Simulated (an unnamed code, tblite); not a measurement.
CdHgS2: GFN1-xTB, run from Python

These are simulated results from tblite 0.8.0, not measurements. The cell was built from a prototype and was relaxed with r2SCAN in plane waves (unnamed code). It may be hypothetical. All runs are without spin polarisation.

The symmetry is R3m (No. 160, trigonal); conventional cell a = 4.179 Å, c = 20.408 Å, 25.72 Å³ an atom. Around Cd lie 4 S at 2.55 Å; around Hg lie 4 S at 2.57 Å; around S lie 3 Cd at 2.55 Å and 1 Hg at 2.57 Å; around S lie 1 Cd at 2.55 Å and 3 Hg at 2.57 Å.

tblite solves periodic systems at the zone centre alone, so the script builds a cluster of 3×3×1 conventional cells (108 atoms), which folds in a coarse mesh of k points.

Input script:

```python
import json
from ase import Atoms
from ase.build import make_supercell
from ase.units import Bohr, GPa, Hartree
from tblite.interface import Calculator

atoms = Atoms(['Cd', 'Hg', 'S', 'S'],
              cell=[[2.089301, 1.206258, 6.802583], [-2.089301, 1.206258, 6.802583], [0.0, -2.412517, 6.802583]],
              scaled_positions=[[1.000651, 0.000651, 0.000651], [0.49969, 0.49969, 0.49969], [0.373924, 0.373924, 0.373924], [0.875736, 0.875736, 0.875736]],
              pbc=True)
cluster = make_supercell(atoms, [[0, 3, -3], [3, -3, 0], [-1, -1, -1]])
calc = Calculator('GFN1-xTB', cluster.numbers, cluster.positions / Bohr, lattice=cluster.cell[:] / Bohr, periodic=cluster.pbc)
calc.set('temperature', 0.02 / Hartree)
calc.set('max-iter', 150)
res = calc.singlepoint()
levels = res.get('orbital-energies') * Hartree
nv = round(res.get('orbital-occupations').sum() / 2)
cells = len(cluster) // len(atoms)
out = {'energy_per_cell': res.get('energy') * Hartree / cells, 'homo': levels[nv - 1], 'lumo': levels[nv],
       'stress': (-res.get('virial') * Hartree / cluster.get_volume() / GPa).tolist(), 'charges': res.get('charges')[:len(atoms)].tolist(), 'electrons': 2 * nv / cells}
json.dump(out, open('results.json', 'w'))
for key, value in out.items():
    print(key, value)
```

Command: `python run.py`.

The log:

```
------------------------------------------------------------
  cycle        total energy    energy error   density error
------------------------------------------------------------
      1     -246.7034443954  -2.4611019E+02   6.5600490E-01
      2     -245.1799107575   1.5235336E+00   3.8158859E-01
      3     -247.6552589784  -2.4753482E+00   3.2258288E-01
      4     -251.4502451402  -3.7949862E+00   4.5431615E-02
      5     -251.4569041761  -6.6590359E-03   2.6236542E-02
      6     -251.1065174095   3.5038677E-01   5.5013200E-02
      7     -251.3425816414  -2.3606423E-01   3.5133736E-02
      8     -251.4218371453  -7.9255504E-02   2.4985941E-02
      9     -251.3889773705   3.2859775E-02   3.0233932E-02
     10     -251.4662738483  -7.7296478E-02   1.6312557E-02
     11     -251.4868305330  -2.0556685E-02   1.1044550E-02
     12     -251.4984911430  -1.1660610E-02   5.5881482E-03
     13     -251.5023748212  -3.8836781E-03   1.0798574E-03
     14     -251.5023747441   7.7106932E-08   1.0846029E-03
     15     -251.5024588584  -8.4114303E-05   7.2977653E-04
     16     -251.5025167321  -5.7873753E-05   2.7771837E-04
     17     -251.5025225998  -5.8677142E-06   1.7029856E-04
     18     -251.5025261989  -3.5990509E-06   2.5269990E-05
     19     -251.5025262443  -4.5475474E-08   1.6623291E-05
------------------------------------------------------------

energy_per_cell -253.47156769401954
homo -10.872773738862177
lumo -10.872773601793225
stress [[-0.306052906347718, -1.6350583098119455e-05, 4.873261677672409e-07], [-1.635058309813087e-05, -0.30606359441436537, 2.685433676247976e-06], [4.873261677814468e-07, 2.6854336762217476e-06, -0.41027309202610207]]
charges [0.36431776441361163, 0.11824831373888511, -0.24071184027201642, -0.24181701925544305]
electrons 16.0
```

The cycle table is in hartree for the whole cluster, and the lines after it are in eV (the energy for one cell). The printed stress is in GPa and positive in compression, and the pressure is its mean diagonal.

GFN1-xTB gives no gap at the points read. On the same cell, plane-wave PBE (unnamed code, 8×8×8 k points and the special points) gives a gap of 0.18 eV and r2SCAN a gap of 0.51 eV; on shared hosts these took about 17 and 49 core-seconds on the 4-atom cell. Spin-orbit coupling, left out in all these runs, can cut or reorder the gap by tenths of an eV, up to about 1 eV with Pb or Bi.

The same script was run on cells scaled at fixed shape and fractional coordinates:

```csv
volume (Å³/atom),energy (meV/atom),"pressure (GPa, positive in compression)",gap (eV)
22.63,59.9,7.40,0.00
24.17,11.5,2.90,0.00
25.72,0.0,-0.34,0.00
27.26,15.4,-2.74,0.00
28.80,50.9,-4.54,0.00
```

A Birch-Murnaghan fit puts the minimum at 25.53 Å³/atom, 0.7 % below the given cell, with a bulk modulus of 47.8 GPa at fixed shape.

xTB was fitted mostly to molecules, and a small cluster samples few k points, so gaps, pressures and kinks along a curve can be far from a solid's.

Spin-orbit coupling is left out; in compounds of Pb, Bi, Tl or Hg it can lower a gap by up to about 1 eV, split its edges or invert the bands.
